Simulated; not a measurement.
**HfRu: a single-point run**

Aim: a sound single-point run of HfRu. The structure is shown as the input types it.

Computed with an electronic-structure code (DFT, PBE, all-electron PAW with datasets made for the crystal, scalar-relativistic, unless a step's input says otherwise).

## Step 1: The system as given

It takes space group Pm-3m (No. 221, cubic). Conventional cell: a = 3.248 Å, b = 3.248 Å, c = 3.248 Å, α = 90.00°, β = 90.00°, γ = 90.00°. Hf (site symmetry m-3m) is surrounded by 8 Ru at 2.81 Å. Ru (site symmetry m-3m) is surrounded by 8 Hf at 2.81 Å.

As a file:

```
Hf Ru
1.0
     3.24770    0.00000    0.00000
     0.00000    3.24770    0.00000
     0.00000    0.00000    3.24770
Hf Ru
1 1
Cartesian
  0.0000 0.0000 0.0000
  1.6238 1.6238 1.6238
```

## Step 2: Input and run

input.yaml reads:

```yaml
crystal:
  lattice:
    - [3.2476958701, 0.0, 0.0]
    - [0.0, 3.2476958701, 0.0]
    - [0.0, 0.0, 3.2476958701]
  atoms:
    - { symbol: Hf, position: [0.0, 0.0, 0.0] }
    - { symbol: Ru, position: [0.5, 0.5, 0.5] }
kpoints:
  mp_grid: { grid: [1, 1, 1] }
scf:
  occupations: { method: fermi_dirac, width: 0.05 }
  max_iter: 80
hamiltonian:
  xc: pbe
  pseudopotentials: { kind: all_electron, datasets: crystal }
output:
  forces: true
  stress: true
  eigenvalues: true
  efg: { contact_densities: true }
```

The run is started by

```console
> dft run input.yaml --threads 2 --pin off --max-ram 5120MiB --backend cpu --events-out ev --progress --plain --runs-dir out
```

What happens when this is run?

The program finished normally, with warnings (crystal datasets made, gradients without spin orbit). It gives a pressure of -42 GPa, which is large.

Look at the input: kpoints.mp_grid.grid is [1, 1, 1]. One k-point can't sample the Brillouin zone of so small a cell.

Run again and compare: set kpoints.mp_grid.grid to [13, 13, 13].

Time and hardware: of two timed runs behind this (inputs of 2 atoms), the shorter took 1.3 s of wall time and the longer 7.7 s, on 2 threads of Intel Xeon 6975P-C (Granite Rapids). The hosts were shared with other jobs. The program was a development build.
